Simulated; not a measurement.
**CaH₁₂Cl₂O₆: Electrostatic potentials at the O nuclei**

Cell: a COD entry whose atoms were relaxed with PBE, the cell held.

```cif
data_CaH12Cl2O6
_symmetry_space_group_name_H-M 'P321'
_symmetry_Int_Tables_number 150
_cell_length_a 7.8759
_cell_length_b 7.8759
_cell_length_c 3.9545
_cell_angle_alpha 90.000
_cell_angle_beta 90.000
_cell_angle_gamma 120.000
loop_
_atom_site_label
_atom_site_type_symbol
_atom_site_symmetry_multiplicity
_atom_site_Wyckoff_symbol
_atom_site_fract_x
_atom_site_fract_y
_atom_site_fract_z
Ca Ca 1 a 0.0000 0.0000 0.0000
H2 H 6 g 0.4357 0.1003 0.9009
H8 H 6 g 0.7655 0.1137 0.4821
Cl Cl 2 d 0.3333 0.6667 0.4031
O16 O 3 e 0.3108 0.0000 0.0000
O19 O 3 f 0.7853 0.0000 0.5000
```

One atom of each set is listed.

The numbers come from a DFT calculation (r2SCAN, plane waves and PAW, scalar-relativistic, 500 eV cutoff, Γ-centred 4×4×6 k-points, Fermi–Dirac smearing 0.02 eV).

The potential at a nucleus is that of all electrons and the other nuclei. A higher potential binds the core electrons more strongly, so differences between sites of one element are the initial-state part of core-level shifts.

Question: Rank the O sites by the potential at the nucleus, lowest first, and give each against the lowest.
A. O19: 2 H at 0.99 Å, angle 104°; also 2 Ca at 2.60 Å
B. O16: 2 H at 0.98 Å, angle 107°; also 1 Ca at 2.45 Å

Answer: B (0.00 V), A (0.44 V).

The largest force is 0.5 eV/Å, so the atoms aren't at the calculated equilibrium and relaxing them would move these values.

The run behind this (21 atoms in its input) took 67 s (wall time) on one thread of Arm Neoverse V2. The command was `dft run input.yaml --threads 1 --pin off --max-ram 2560MiB --backend cpu --events-out ev --progress --plain --runs-dir out`. The host was shared with other jobs. The program was a development build.
